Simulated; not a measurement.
The calculation used an electronic-structure code, DFT PBE, scalar-relativistic, plane waves, PAW. All cells share a 420 eV cutoff and Γ-centred k meshes spaced at most about 0.3 Å⁻¹ (about 0.25 or finer for metals, 2π included). No spin polarisation in the final relaxations.

These are static total energies at zero pressure. All come from trial cells, and lower structures may exist.

Question: Order these relaxed structures of InSi₂B₃ by energy, lowest first, with the energy over the lowest of them.
1.

```xyz
6
Lattice="4.3082 0.0000 0.0000 -2.1541 3.7310 0.0000 0.0000 0.0000 4.5285" Properties=species:S:1:pos:R:3 pbc="T T T"
In    0.0000    0.0000    2.2642
Si    0.0000    2.4874    0.0000
Si    2.1541    1.2437    0.0000
B     0.0000    2.4874    2.2642
B     2.1541    1.2437    2.2642
B     0.0000    0.0000    0.0000
```

2.

```xyz
6
Lattice="3.4148 0.0000 0.0000 -1.7074 2.9573 0.0000 0.0000 0.0000 9.0902" Properties=species:S:1:pos:R:3 pbc="T T T"
In    0.0000    0.0000    4.5451
Si    0.0000    1.9716    7.3683
Si    1.7074    0.9858    1.7219
B     0.0000    0.0000    1.6231
B     0.0000    0.0000    7.4671
B     0.0000    0.0000    0.0000
```

3.

```xyz
6
Lattice="5.2498 0.0000 0.0000 -2.6249 4.5464 0.0000 0.0000 0.0000 3.1614" Properties=species:S:1:pos:R:3 pbc="T T T"
In    0.0000    0.0000    0.0000
Si    0.0000    3.0309    0.0000
Si    2.6249    1.5155    0.0000
B     2.6249    0.0000    1.5807
B     1.3124    2.2732    1.5807
B    -1.3124    2.2732    1.5807
```

4.

```xyz
6
Lattice="2.9072 0.0000 0.0000 -1.4536 2.5177 0.0000 0.0000 0.0000 10.3515" Properties=species:S:1:pos:R:3 pbc="T T T"
In    0.0000    0.0000    0.0000
Si    1.4536    0.8392    7.5704
Si    0.0000    1.6784    2.7812
B     1.4536    0.8392    4.4835
B     0.0000    1.6784    5.8680
B     0.0000    0.0000    5.1758
```

Answer: 2 (0 meV/atom), 4 (373 meV/atom), 3 (672 meV/atom), 1 (793 meV/atom). Forms: 2 P-3m1; 4 P-3m1; 3 P6/mmm; 1 P6/mmm. Cell 2 holds B–B units of three or more atoms (shortest 1.62 Å); cell 4 holds B–B nets (shortest 1.82 Å); cell 1 holds Si–Si nets (shortest 2.49 Å) (bonds between like non-metal atoms; other contacts aren't counted). Even the lowest lies +0.32 eV/atom against the elements.

Cells relaxed within their symmetry can be saddle points. Some structure types and database cells were kept out of the candidates from the start, so a known form may be missing.

Timing: 4 of the runs behind this (PBE cell relaxation; inputs of 6 atoms) needed 42 s to 2.3 min of wall time each, on one thread of Intel Xeon Platinum 8375C (Ice Lake). Launch command: `dft run input.yaml --threads 1 --pin off --max-ram 2560MiB --backend cpu --events-out ev --progress --plain --runs-dir out`. The hosts were shared with other jobs. The program was a development build.
